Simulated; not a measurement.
# SnSe (GeS type): the structure under pressure, part 2 of 4

Aim: for SnSe (GeS type), follow the structure under pressure.

DFT PBEsol, scalar-relativistic, plane waves, PAW.

## 3. Cell and atoms relaxed at 5 GPa

It takes the final geometry of step 2.

The input, input.yaml:

```yaml
crystal:
  lattice:
    - [11.1875168665, 0.0, 0.0]
    - [0.0, 4.107488482, 0.0]
    - [0.0, 0.0, 4.211726795]
  atoms:
    - { symbol: Sn, position: [0.1167299006, 0.25, 0.9339418322] }
    - { symbol: Sn, position: [0.8832700994, 0.75, 0.0660581678] }
    - { symbol: Sn, position: [0.3832700994, 0.75, 0.4339418322] }
    - { symbol: Sn, position: [0.6167299006, 0.25, 0.5660581678] }
    - { symbol: Se, position: [0.859541093, 0.25, 0.5181398705] }
    - { symbol: Se, position: [0.140458907, 0.75, 0.4818601295] }
    - { symbol: Se, position: [0.640458907, 0.75, 0.0181398705] }
    - { symbol: Se, position: [0.359541093, 0.25, 0.9818601295] }
scf:
  occupations: { method: gaussian, width: 0.03 }
output:
  forces: true
  stress: true
  eigenvalues: true
hamiltonian:
  xc: pbesol
basis:
  ecutwfc: 500
kpoints:
  mp_grid: { grid: [4, 12, 12] }
relax:
  f_tol: 0.002
  max_steps: 60
  cell: { stress_tol: 0.02, p_target: 5 }
```

On the command line:

```
dft run input.yaml --threads 3 --pin off --max-ram 8192MiB --backend cpu --events-out ev --progress --plain --runs-dir out
```

Output:

```text
Warning: RAYON_NUM_THREADS=3 ignored (pool sized by the plan → 3); use --threads N
Engine: dft, x86_64-unknown-linux-gnu
Pseudopotentials: kind: paw
Pseudopotential: Sn, paw, valence charge 14, recommended cutoff 420 eV (normal), Sn.paw
Pseudopotential: Se, paw, valence charge 16, recommended cutoff 420 eV (normal), Se.paw
Functional definition: PBEsol
  exchange = pbesol_x
  correlation = pbesol_c
Crystal: 8 atoms, lattice volume = 193.540 Å³
Basis set: ecut = 500 eV, 4913 PW (Γ), exchange–correlation on 180×60×64 points (8 copies of the dense FFT grid, shifted against one another)
Bands: 72, of which v1, the nominal top of the filled ones, is band 60 counted from 1 (59 counted from 0)
Symmetry: 8 space group operations
Space group: Pnma (ITA 62), of the structure as read, at distance tolerance 5.8e-5 Å
k-points: 147 of 576
Non-local potential: Sn, projectors of the file, l = 0: 2, l = 1: 2, l = 2: 2, l = 3: 2
Non-local potential: Se, projectors of the file, l = 0: 2, l = 1: 2, l = 2: 3, l = 3: 1
PAW form: soft (Blöchl's): semilocal exchange-correlation on the pseudo side does not see the compensation charge
PAW frozen core: Sn, regenerated for the run's functional, and the local potential with it (the file was generated under x = pbe(κ = 0.804, μ = 0.2195149727645171), c = pbe(β = 0.06672455060314922))
PAW frozen core: Se, regenerated for the run's functional, and the local potential with it (the file was generated under x = pbe(κ = 0.804, μ = 0.2195149727645171), c = pbe(β = 0.06672455060314922))
PAW one-centre angular grid: Sn, 590 points (default); XC on 64 Gauss nodes
PAW one-centre angular grid: Se, 590 points (default); XC on 64 Gauss nodes
Initial density: superposition of atomic densities (neutral atoms: chi_scale 0, normalization atom), corrected by the library's trained network
Initial wavefunctions: pseudopotential atomic-orbital guess
Functional: x = pbesol(κ = 0.804, μ = 0.12345679012345678), c = pbesol(β = 0.046)
SCF iter   1: F=—  HF=-45499.355373 eV  |F-HF|=—  |Δ(HF+E_count)|=         —  Δρ=2.98e-3  dr2=2.14e-2  ethr=1.77e-3  ⟨swp⟩=6.5  Hψ=40118  notcnv=0  defer=100
preconditioner: auto → Resta (q_TF=auto, 2.519 Å⁻¹)  ε∞=3.0  [insulator: Δε(μ)=0.139 eV  Ē_g=16.915 eV  σ=0.030 eV  W_gap=1.00  n_scr=56 (ndim 8)  ℏωp=23.9 eV  f_vac=0.000  D(μ)=0.00/eV (n_scr^D=0)  ε∞_Penn≈3.0]
SCF iter   2: F=—  HF=-45499.343478 eV  |F-HF|=—  |Δ(HF+E_count)|=   1.19e-2  Δρ=1.54e-3  dr2=5.33e-3  ethr=1.79e-5  ⟨swp⟩=3.0  Hψ=21963  notcnv=0  defer=879
SCF iter   3: F=—  HF=-45499.342323 eV  |F-HF|=—  |Δ(HF+E_count)|=   1.16e-3  Δρ=4.41e-4  dr2=4.35e-4  ethr=4.44e-6  ⟨swp⟩=2.0  Hψ=16304  notcnv=0  defer=879
SCF iter   4: F=—  HF=-45499.342213 eV  |F-HF|=—  |Δ(HF+E_count)|=   1.10e-4  Δρ=1.61e-4  dr2=6.04e-5  ethr=3.62e-7  ⟨swp⟩=2.0  Hψ=15585  notcnv=0  defer=879
SCF iter   5: F=—  HF=-45499.342253 eV  |F-HF|=—  |Δ(HF+E_count)|=   3.96e-5  Δρ=2.72e-5  dr2=9.64e-7  ethr=5.03e-8  ⟨swp⟩=3.0  Hψ=18525  notcnv=0  defer=879
SCF iter   6: F=—  HF=-45499.342253 eV  |F-HF|=—  |Δ(HF+E_count)|=   1.33e-7  Δρ=1.47e-5  dr2=3.30e-7  ethr=8.33e-11  ⟨swp⟩=10.4  Hψ=54781  notcnv=0
SCF iter   7: F=-45499.342252 eV  HF=-45499.342252 eV  |F-HF|=3.10e-8  |Δ(HF+E_count)|=   1.90e-7  Δρ=4.09e-6  dr2=2.59e-8  ethr=8.33e-11  ⟨swp⟩=3.1  Hψ=41107  notcnv=0
SCF 1 converged in 7 iterations: F = -45499.342252 eV  dr2 = 2.59e-8
relax step   1: F+E_penalty+E_count = -45499.34225239 eV  Δ(F+E_penalty+E_count) = +0.000e0 eV  max|allowed force component| = 8.941e-4 eV/Å  Δτ_max = 0.0000 Å  P = +3.003 GPa  Ω = 193.540 Å³  (7 SCF iters, dr2 threshold 1.00e-7 eV, accepted)
Crystal: 8 atoms, lattice volume = 177.126 Å³
Basis set: ecut = 500 eV, 4539 PW (Γ), exchange–correlation on 180×60×64 points (8 copies of the dense FFT grid, shifted against one another)
Initial density: handed on by an earlier stage of this run
Initial wavefunctions: those handed on with the density
iter 1 solved again at ethr=5.98e-5 eV; its pass at ethr=3.10e-3 eV (dr2=7.17e-2 eV) is discarded
SCF iter   1: F=—  HF=-45498.734164 eV  |F-HF|=—  |Δ(HF+E_count)|=         —  Δρ=5.10e-3  dr2=7.22e-2  ethr=5.98e-5  ⟨swp⟩=2.9  Hψ=51131  notcnv=0
preconditioner: auto → Resta (q_TF=auto, 2.557 Å⁻¹)  ε∞=3.1  [insulator: Δε(μ)=0.044 eV  Ē_g=17.285 eV  σ=0.030 eV  W_gap=0.55  n_scr=56 (ndim 8)  ℏωp=25.0 eV  f_vac=0.000  D(μ)=0.24/eV (n_scr^D=0)  ε∞_Penn≈3.1]
SCF iter   2: F=—  HF=-45498.716647 eV  |F-HF|=—  |Δ(HF+E_count)|=   1.75e-2  Δρ=2.42e-3  dr2=1.42e-2  ethr=5.98e-5  ⟨swp⟩=3.2  Hψ=16650  notcnv=0
SCF iter   3: F=—  HF=-45498.712764 eV  |F-HF|=—  |Δ(HF+E_count)|=   3.88e-3  Δρ=4.55e-4  dr2=5.46e-4  ethr=1.18e-5  ⟨swp⟩=2.1  Hψ=14281  notcnv=0
SCF iter   4: F=—  HF=-45498.712756 eV  |F-HF|=—  |Δ(HF+E_count)|=   8.43e-6  Δρ=1.38e-4  dr2=3.22e-5  ethr=4.55e-7  ⟨swp⟩=2.1  Hψ=13811  notcnv=0
SCF iter   5: F=—  HF=-45498.712753 eV  |F-HF|=—  |Δ(HF+E_count)|=   2.28e-6  Δρ=2.53e-5  dr2=1.34e-6  ethr=2.69e-8  ⟨swp⟩=2.0  Hψ=19405  notcnv=0
SCF iter   6: F=-45498.712753 eV  HF=-45498.712753 eV  |F-HF|=3.77e-8  |Δ(HF+E_count)|=   8.36e-7  Δρ=1.15e-5  dr2=2.69e-7  ethr=6.67e-10  ⟨swp⟩=6.9  Hψ=48252  notcnv=0
SCF 2 converged in 6 iterations: F = -45498.712753 eV  dr2 = 2.69e-7
relax step   2: F+E_penalty+E_count = -45498.71275259 eV  Δ(F+E_penalty+E_count) = +6.295e-1 eV  max|allowed force component| = 2.095e-1 eV/Å  Δτ_max = 0.0777 Å  P = +9.229 GPa  Ω = 177.126 Å³  energy of the carried Pulay correction = +7.108e-4 eV  (6 SCF iters, dr2 threshold 8.00e-7 eV, rejected (line search))
Crystal: 8 atoms, lattice volume = 188.236 Å³
Basis set: ecut = 500 eV, 4797 PW (Γ), exchange–correlation on 180×60×64 points (8 copies of the dense FFT grid, shifted against one another)
iter 1 solved again at ethr=4.00e-5 eV; its pass at ethr=3.10e-3 eV (dr2=4.80e-2 eV) is discarded
SCF iter   1: F=—  HF=-45499.229352 eV  |F-HF|=—  |Δ(HF+E_count)|=         —  Δρ=4.40e-3  dr2=4.69e-2  ethr=4.00e-5  ⟨swp⟩=2.9  Hψ=52723  notcnv=0
preconditioner: auto → Resta (q_TF=auto, 2.531 Å⁻¹)  ε∞=3.0  [insulator: Δε(μ)=0.046 eV  Ē_g=17.054 eV  σ=0.030 eV  W_gap=0.73  n_scr=56 (ndim 8)  ℏωp=24.2 eV  f_vac=0.000  D(μ)=0.15/eV (n_scr^D=0)  ε∞_Penn≈3.0]
SCF iter   2: F=—  HF=-45499.217298 eV  |F-HF|=—  |Δ(HF+E_count)|=   1.21e-2  Δρ=1.99e-3  dr2=8.58e-3  ethr=3.91e-5  ⟨swp⟩=3.2  Hψ=18285  notcnv=0
SCF iter   3: F=—  HF=-45499.215060 eV  |F-HF|=—  |Δ(HF+E_count)|=   2.24e-3  Δρ=3.78e-4  dr2=3.75e-4  ethr=7.15e-6  ⟨swp⟩=3.0  Hψ=21044  notcnv=0
SCF iter   4: F=—  HF=-45499.215060 eV  |F-HF|=—  |Δ(HF+E_count)|=   1.34e-7  Δρ=1.10e-4  dr2=2.20e-5  ethr=3.13e-7  ⟨swp⟩=2.0  Hψ=12512  notcnv=0
SCF iter   5: F=—  HF=-45499.215049 eV  |F-HF|=—  |Δ(HF+E_count)|=   1.13e-5  Δρ=2.11e-5  dr2=9.48e-7  ethr=1.84e-8  ⟨swp⟩=2.0  Hψ=16427  notcnv=0
SCF iter   6: F=—  HF=-45499.215099 eV  |F-HF|=—  |Δ(HF+E_count)|=   5.00e-5  Δρ=7.51e-6  dr2=1.28e-7  ethr=7.90e-10  ⟨swp⟩=2.0  Hψ=19401  notcnv=0
SCF iter   7: F=—  HF=-45499.215099 eV  |F-HF|=—  |Δ(HF+E_count)|=   1.86e-8  Δρ=1.86e-6  dr2=5.83e-9  ethr=1.07e-10  ⟨swp⟩=2.0  Hψ=19401  notcnv=0
SCF iter   8: F=—  HF=-45499.215099 eV  |F-HF|=—  |Δ(HF+E_count)|=  5.24e-10  Δρ=5.92e-7  dr2=8.27e-10  ethr=4.86e-12  ⟨swp⟩=2.0  Hψ=19400  notcnv=0
SCF iter   9: F=—  HF=-45499.215099 eV  |F-HF|=—  |Δ(HF+E_count)|=  8.00e-11  Δρ=1.64e-7  dr2=5.38e-11  ethr=1.00e-12  ⟨swp⟩=2.0  Hψ=19400  notcnv=0
SCF iter  10: F=-45499.215099 eV  HF=-45499.215099 eV  |F-HF|=0.00e0  |Δ(HF+E_count)|=  3.64e-11  Δρ=2.93e-8  dr2=1.44e-12  ethr=1.00e-12  ⟨swp⟩=6.0  Hψ=41810  notcnv=0
SCF 3 converged in 10 iterations: F = -45499.215099 eV  dr2 = 1.44e-12
relax step   3: F+E_penalty+E_count = -45499.21509891 eV  Δ(F+E_penalty+E_count) = +1.272e-1 eV  max|allowed force component| = 2.191e-2 eV/Å  Δτ_max = 0.0160 Å  P = +4.776 GPa  Ω = 188.236 Å³  energy of the carried Pulay correction = +2.224e-4 eV  (10 SCF iters, accepted)
[... 12 lines left out ...]
relax step   4: F+E_penalty+E_count = -45499.18874310 eV  Δ(F+E_penalty+E_count) = +2.636e-2 eV  max|allowed force component| = 3.224e-2 eV/Å  Δτ_max = 0.0187 Å  P = +5.041 GPa  Ω = 187.355 Å³  energy of the carried Pulay correction = +2.601e-4 eV  (6 SCF iters, dr2 threshold 1.83e-7 eV, accepted)
[... 9 lines left out ...]
relax step   5: F+E_penalty+E_count = -45499.18838272 eV  Δ(F+E_penalty+E_count) = +3.604e-4 eV  max|allowed force component| = 2.572e-2 eV/Å  Δτ_max = 0.0045 Å  P = +5.056 GPa  Ω = 187.331 Å³  energy of the carried Pulay correction = +2.610e-4 eV  (5 SCF iters, dr2 threshold 6.50e-8 eV, accepted)
[... 12 lines left out ...]
relax step   6: F+E_penalty+E_count = -45499.18212205 eV  Δ(F+E_penalty+E_count) = +6.261e-3 eV  max|allowed force component| = 3.463e-3 eV/Å  Δτ_max = 0.0516 Å  P = +5.016 GPa  Ω = 187.055 Å³  energy of the carried Pulay correction = +2.722e-4 eV  (7 SCF iters, dr2 threshold 4.14e-8 eV, accepted)
[... 13 lines left out ...]
relax step   7: F+E_penalty+E_count = -45499.18144227 eV  Δ(F+E_penalty+E_count) = +6.798e-4 eV  max|allowed force component| = 8.853e-3 eV/Å  Δτ_max = 0.0158 Å  P = +4.976 GPa  Ω = 187.028 Å³  energy of the carried Pulay correction = +2.733e-4 eV  (8 SCF iters, dr2 threshold 7.50e-10 eV, accepted)
[... 13 lines left out ...]
relax step   8: F+E_penalty+E_count = -45499.17915471 eV  Δ(F+E_penalty+E_count) = +2.288e-3 eV  max|allowed force component| = 2.778e-3 eV/Å  Δτ_max = 0.0073 Å  P = +5.016 GPa  Ω = 186.954 Å³  energy of the carried Pulay correction = +2.764e-4 eV  (7 SCF iters, dr2 threshold 4.90e-9 eV, accepted)
[... 10 lines left out ...]
relax step   9: F+E_penalty+E_count = -45499.17951488 eV  Δ(F+E_penalty+E_count) = -3.602e-4 eV  max|allowed force component| = 7.822e-4 eV/Å  Δτ_max = 0.0010 Å  P = +4.999 GPa  Ω = 186.965 Å³  energy of the carried Pulay correction = +2.759e-4 eV  (6 SCF iters, dr2 threshold 1.22e-9 eV, accepted)
Basis set: ecut = 500 eV, 4781 PW (Γ), exchange–correlation on 162×60×64 points (8 copies of the dense FFT grid, shifted against one another)
Initial wavefunctions: pseudopotential atomic-orbital guess (no wavefunctions were taken with the density)
iter 1 solved again at ethr=3.56e-7 eV; its pass at ethr=3.10e-3 eV (dr2=4.27e-4 eV) is discarded
SCF iter   1: F=—  HF=-45499.179223 eV  |F-HF|=—  |Δ(HF+E_count)|=         —  Δρ=1.07e-5  dr2=1.95e-8  ethr=3.56e-7  ⟨swp⟩=3.0  Hψ=65049  notcnv=0
eigensolver tolerance schedule: the retry pair's looser diagonalisation over-reported the residual by 21913.13 of it (diagonalisation noise at an unbounded share of the residual, at the tolerance the schedule requests for it); recorded, not acted on — ethr = c·dr2/N_el stays at c = 1.0e-1
SCF iter   2: F=—  HF=-45499.179264 eV  |F-HF|=—  |Δ(HF+E_count)|=   4.03e-5  Δρ=5.75e-6  dr2=5.55e-9  ethr=1.62e-11  ⟨swp⟩=3.7  Hψ=24462  notcnv=0
SCF iter   3: F=—  HF=-45499.179264 eV  |F-HF|=—  |Δ(HF+E_count)|=   3.30e-8  Δρ=1.23e-6  dr2=4.37e-10  ethr=4.62e-12  ⟨swp⟩=3.0  Hψ=19405  notcnv=0
SCF iter   4: F=—  HF=-45499.179264 eV  |F-HF|=—  |Δ(HF+E_count)|=   1.38e-9  Δρ=1.57e-7  dr2=3.17e-11  ethr=1.00e-12  ⟨swp⟩=2.0  Hψ=16459  notcnv=0
SCF iter   5: F=-45499.179264 eV  HF=-45499.179264 eV  |F-HF|=0.00e0  |Δ(HF+E_count)|=    0.00e0  Δρ=6.01e-8  dr2=1.03e-11  ethr=1.00e-12  ⟨swp⟩=5.7  Hψ=41175  notcnv=0
SCF 10 converged in 5 iterations: F = -45499.179264 eV  dr2 = 1.03e-11
relax step  10: F+E_penalty+E_count = -45499.17926362 eV  Δ(F+E_penalty+E_count) = +2.513e-4 eV  max|allowed force component| = 7.630e-4 eV/Å  Δτ_max = 0.0000 Å  P = +4.998 GPa  Ω = 186.965 Å³  stress off target by 4.06e-3 GPa  SCF on the basis re-selected at this cell (its energy is not comparable with the rows above)  (5 SCF iters)
basis re-selected at this cell: Δ(F+E_penalty+E_count) = +2.513e-4 eV, ΔP = -0.001 GPa vs the last step (what re-selecting the basis moved, of the pressure what is left beyond the Pulay correction that the steps carried, after the strain that the cell walked since its last selection, with what the two solves' SCF thresholds leave and, on support functions, any second-order correction that the steps lacked; it is no measure of the basis error at this ecutwfc). The dense FFT grid was sized anew with the basis: this SCF ran on 81×30×32 points, the steps before it on 90×30×32, so part of this shift can come from that change (see relax.cell in the input reference). This SCF's stress stands 4.06e-3 GPa from its target on what of the cell is left free (relax.cell.stress_tol is 2.00e-2 GPa) and its largest allowed force component is 7.63e-4 eV/Å (relax.f_tol is 2.00e-3 eV/Å): within both
SCF converged after 5 iterations
Free energy (F): -45499.179264 eV
Harris-Foulkes:  -45499.179264 eV  (|F-HF|=0.00e0)
Internal energy: -45499.179164 eV  (E = F + TS)
E sigma→0 (E₀):  -45499.179214 eV
Entropy (-TS):   -0.000100 eV (-0.012 meV/atom)
Fermi energy:    11.109661 eV
--- Per-component energies (eV) ---
  E_band       = -1675.376856
  E_kinetic    = 1228.313530
  E_local      = -12170.569375  (includes V_loc(G=0)·N_el)
  E_nonlocal   = -2493.713292
  E_hartree    = 6540.763665
  E_xc         = -1938.726288
  E_vxc        = -789.903739  (∫ρ·V_xc dr)
  E_paw        = -23721.703480  (= ΣΔE_a)
  E_vpaw       = -531.030716  (= ΣTr[D̂ρ^β])
  E_aug_tail   = -0.000837  (compensation charges beyond the density's cutoff)
  E_ewald      = -12948.716249
  E_core_change = 5.173161  (= ΣΔE_core)
  E_smearing   = -0.000100  (= −TS)
  E_closure    = -0.000000  (closes the sum)
  Σ components = -45499.179264   (vs F -45499.179264, Δ=0.00e0)
--- Forces (eV/Å), atoms counted from 1 ---
  atom   1  Sn     0.00034242     0.00000000    -0.00027599
  atom   2  Sn    -0.00034242     0.00000000     0.00027599
  atom   3  Sn    -0.00034242     0.00000000    -0.00027599
  atom   4  Sn     0.00034242     0.00000000     0.00027599
  atom   5  Se     0.00010422     0.00000000    -0.00076295
  atom   6  Se    -0.00010422     0.00000000     0.00076295
  atom   7  Se    -0.00010422     0.00000000    -0.00076295
  atom   8  Se     0.00010422     0.00000000     0.00076295
  max |Σ_I F_I| component: 2.71e-20 eV/Å
--- Stress (GPa, compression-positive) ---
        4.995937       0.000000       0.000000
        0.000000       5.002360      -0.000000
        0.000000      -0.000000       4.996323
  P = ⅓ Tr σ = 4.9982 GPa (49.982 kbar)
--- Band table (eV; the first three rows and the last of 147) ---
  k-point 0: bands = ["-36.7037", "-36.7037", "-36.7035", "-36.7035", "-36.7010", "-36.7010", "-36.7008", "-36.7008", "-36.6945", "-36.6943", "-36.6942", "-36.6941", "-36.6910", "-36.6906", "-36.6905", "-36.6905", "-36.6904", "-36.6902", "-36.6902", "-36.6901", "-10.4664", "-10.4565", "-10.4514", "-10.4439", "-10.4429", "-10.4377", "-10.4325", "-10.4269", "-10.4158", "-10.4148", "-10.4112", "-10.4091", "-10.3998", "-10.3965", "-10.3873", "-10.3808", "-10.3710", "-10.3567", "-10.3342", "-10.3196", "-3.6044", "-3.0812", "-2.4242", "-1.6150", "3.4846", "4.7492", "5.0459", "5.9007", "5.9161", "6.8452", "6.9354", "7.4545", "7.6474", "7.8936", "8.0859", "8.9117", "9.0867", "9.4232", "10.0874", "10.2295", "11.1103", "14.1101", "14.2872", "14.4149", "14.5203", "14.5612", "15.4016", "15.5680", "15.9949", "16.0106", "16.3719", "16.6921"]
  k-point 1: bands = ["-36.7037", "-36.7037", "-36.7035", "-36.7035", "-36.7010", "-36.7009", "-36.7008", "-36.7008", "-36.6945", "-36.6943", "-36.6942", "-36.6941", "-36.6910", "-36.6906", "-36.6905", "-36.6905", "-36.6904", "-36.6902", "-36.6902", "-36.6901", "-10.4656", "-10.4548", "-10.4513", "-10.4431", "-10.4426", "-10.4385", "-10.4327", "-10.4277", "-10.4154", "-10.4147", "-10.4108", "-10.4100", "-10.3992", "-10.3962", "-10.3876", "-10.3808", "-10.3709", "-10.3573", "-10.3339", "-10.3198", "-3.5632", "-3.0442", "-2.4029", "-1.6136", "3.3017", "4.7286", "4.8756", "5.5259", "5.8140", "6.9468", "6.9963", "7.6372", "7.7036", "8.1392", "8.3110", "8.8304", "9.1256", "9.6345", "10.0717", "10.2363", "11.0953", "14.0201", "14.2166", "14.2997", "14.3474", "14.6840", "15.3132", "15.3334", "15.9366", "15.9903", "16.0033", "16.3260"]
  k-point 2: bands = ["-36.7037", "-36.7037", "-36.7035", "-36.7035", "-36.7009", "-36.7009", "-36.7008", "-36.7008", "-36.6944", "-36.6943", "-36.6942", "-36.6941", "-36.6910", "-36.6906", "-36.6905", "-36.6905", "-36.6904", "-36.6902", "-36.6902", "-36.6901", "-10.4635", "-10.4510", "-10.4502", "-10.4431", "-10.4406", "-10.4396", "-10.4333", "-10.4300", "-10.4172", "-10.4125", "-10.4119", "-10.4096", "-10.3984", "-10.3950", "-10.3886", "-10.3804", "-10.3706", "-10.3588", "-10.3329", "-10.3204", "-3.4419", "-2.9356", "-2.3470", "-1.6159", "2.8711", "4.3700", "4.4853", "5.2421", "5.4609", "7.1762", "7.1990", "7.8691", "8.0420", "8.2919", "8.7377", "9.1730", "9.2318", "9.9228", "10.0358", "10.2333", "11.1846", "13.2673", "13.5171", "14.2257", "14.5538", "14.6857", "14.7588", "15.2040", "15.4707", "15.5948", "16.0133", "16.1099"]
  k-point 146: bands = ["-36.7037", "-36.7037", "-36.7037", "-36.7037", "-36.7006", "-36.7006", "-36.7006", "-36.7006", "-36.6942", "-36.6942", "-36.6942", "-36.6942", "-36.6907", "-36.6907", "-36.6907", "-36.6907", "-36.6901", "-36.6901", "-36.6901", "-36.6901", "-10.4708", "-10.4708", "-10.4708", "-10.4708", "-10.4360", "-10.4360", "-10.4360", "-10.4360", "-10.3980", "-10.3980", "-10.3980", "-10.3980", "-10.3789", "-10.3789", "-10.3789", "-10.3789", "-10.3529", "-10.3529", "-10.3529", "-10.3529", "-1.8128", "-1.8128", "-1.8128", "-1.8128", "3.9730", "3.9730", "3.9730", "3.9730", "5.5155", "5.5155", "5.5155", "5.5155", "6.3101", "6.3101", "6.3101", "6.3101", "9.1638", "9.1638", "9.1638", "9.1638", "13.1624", "13.1624", "13.1624", "13.1624", "16.4285", "16.4285", "16.4285", "16.4285", "17.6999", "17.6999", "17.6999", "17.6999"]
--- Relaxed structure (9 steps of the walk, 8 accepted, 1 SCFs on fresh bases) ---
  F+E_penalty+E_count = -45499.17926362 eV   max|allowed force component| = 7.630e-4 eV/Å   (the final SCF, on the basis selected at the relaxed cell)
  cell:  # Å, volume = 186.9651 Å³
    - [11.074796791816972, 0.0, 0.0]
    - [0.0, 4.076020442959648, 0.0]
    - [0.0, 0.0, 4.141793110987153]
  atoms:
    - { symbol: Sn, position: [0.11658979884237003, 0.25, 0.9576250785891979] }
    - { symbol: Sn, position: [0.8834102011576301, 0.75, 0.042374921410802444] }
    - { symbol: Sn, position: [0.38341020115762997, 0.75, 0.45762507858919765] }
    - { symbol: Sn, position: [0.61658979884237, 0.25, 0.5423749214108026] }
    - { symbol: Se, position: [0.8606189148006621, 0.25, 0.512301769468629] }
    - { symbol: Se, position: [0.13938108519933803, 0.75, 0.48769823053137124] }
    - { symbol: Se, position: [0.639381085199338, 0.75, 0.012301769468629067] }
    - { symbol: Se, position: [0.3606189148006619, 0.25, 0.9876982305313708] }
```

Wall time 11 min (3 threads of Intel Xeon Platinum 8259CL at 2.50GHz (Skylake/Cascade Lake), shared host); peak memory 2 GiB.

Step by step:

```csv
step,E - E(step 1) (eV/cell),largest force component (eV/Å),pressure (GPa),volume (Å³)
1,0.0000,0.0009,3.00,193.54
2,0.6295,0.2095,9.23,177.13
3,0.1272,0.0219,4.78,188.24
4,0.1535,0.0322,5.04,187.36
5,0.1539,0.0257,5.06,187.33
6,0.1601,0.0035,5.02,187.06
7,0.1608,0.0089,4.98,187.03
8,0.1631,0.0028,5.02,186.95
9,0.1627,0.0008,5.00,186.97
10,0.1630,0.0008,5.00,186.97
```

Step 1 is the start. Step 10 repeats the geometry before it on a plane-wave basis chosen anew for that cell, so its energy need not be comparable with the rows above. Step 2 was tried and not accepted.

«Before» is this run's own start.

|  | before | after | change |
| --- | --- | --- | --- |
| a (Å) | 11.188 | 11.075 | -1.0 % |
| b (Å) | 4.107 | 4.076 | -0.8 % |
| c (Å) | 4.212 | 4.142 | -1.7 % |
| volume (Å³/atom) | 24.19 | 23.37 | -3.4 % |
| shortest distance (Å) | 2.724 | 2.705 | -0.7 % |
| space group (0.01 Å) | Pnma | Pnma | same |

Forces and stress were held to the start's 8 operations: a distortion of lower symmetry was not tested.

[end of part 2 of 4]
